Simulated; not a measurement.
All numbers below come from an electronic-structure code, DFT PBE, scalar-relativistic, plane waves, PAW. All cells share a 420 eV cutoff and Γ-centred k meshes spaced about 0.3 Å⁻¹ or finer (0.25 for metals, 2π included). No spin polarisation in the final relaxations.

Temperature and zero-point effects are left out. All come from trial cells, and lower structures may exist.

**Question.** These unrelaxed guesses for Ti2SeS are each relaxed within their symmetry. Order them by the energy at which they end, lowest first.
A.

```xyz
4
Lattice="1.8900 1.0912 6.1767 -1.8900 1.0912 6.1767 0.0000 -2.1824 6.1767" Properties=species:S:1:pos:R:3 pbc="T T T"
Ti    0.0000    0.0000    4.6325
Ti    0.0000    0.0000   13.8975
Se    0.0000    0.0000    9.2650
S     0.0000    0.0000    0.0000
```

B.

```xyz
4
Lattice="3.5250 0.0000 0.0000 -1.7625 3.0527 0.0000 0.0000 0.0000 7.1000" Properties=species:S:1:pos:R:3 pbc="T T T"
Ti    0.0000    0.0000    1.7750
Ti    0.0000    0.0000    5.3250
Se    0.0000    2.0352    3.5500
S     0.0000    2.0352    0.0000
```

C.

```xyz
8
Lattice="3.7000 0.0000 0.0000 -1.8500 3.2043 0.0000 0.0000 0.0000 12.8800" Properties=species:S:1:pos:R:3 pbc="T T T"
Ti    1.8500    1.0681   11.3344
Ti    0.0000    2.1362    1.5456
Ti    1.8500    1.0681    7.9856
Ti    0.0000    2.1362    4.8944
Se    0.0000    2.1362    9.6600
Se    1.8500    1.0681    3.2200
S     0.0000    0.0000    0.0000
S     0.0000    0.0000    6.4400
```

D.

```xyz
8
Lattice="3.6500 0.0000 0.0000 0.0000 6.6200 0.0000 0.0000 0.0000 6.3200" Properties=species:S:1:pos:R:3 pbc="T T T"
Ti    0.0000    1.6881    1.8960
Ti    1.8250    1.6219    4.4240
Ti    0.0000    4.9981    1.2640
Ti    1.8250    4.9319    5.0560
Se    0.0000    2.9128    5.8776
Se    1.8250    3.7072    2.7176
S     1.8250    0.3972    0.4424
S     0.0000    6.2228    3.6024
```

**Answer.** B (ends in P-6m2, 0 meV/atom), D (ends in Pmn2_1, 45 meV/atom), C (ends in P6_3/mmc, 94 meV/atom), A (ends in R-3m, 160 meV/atom).

With atoms moved at random, P-6m2 and P6_3/mmc came back. Without a clear test, and held by symmetry: Pmn2_1 and R-3m. Some candidate types were left out of the draw beforehand, so a known form may be missing.

Timing: 8 of the runs behind this (PBE cell relaxation; inputs of 4 to 8 atoms) took 49 s to 9 min of wall time each (median 2.2 min), on one thread of Intel Xeon at 2.5 GHz (Skylake/Cascade Lake). Launch command: `dft run input.yaml --threads 1 --pin off --max-ram 2560MiB --backend cpu --events-out ev --progress --plain --runs-dir out`. The hosts were shared with other jobs. The program was a development build.
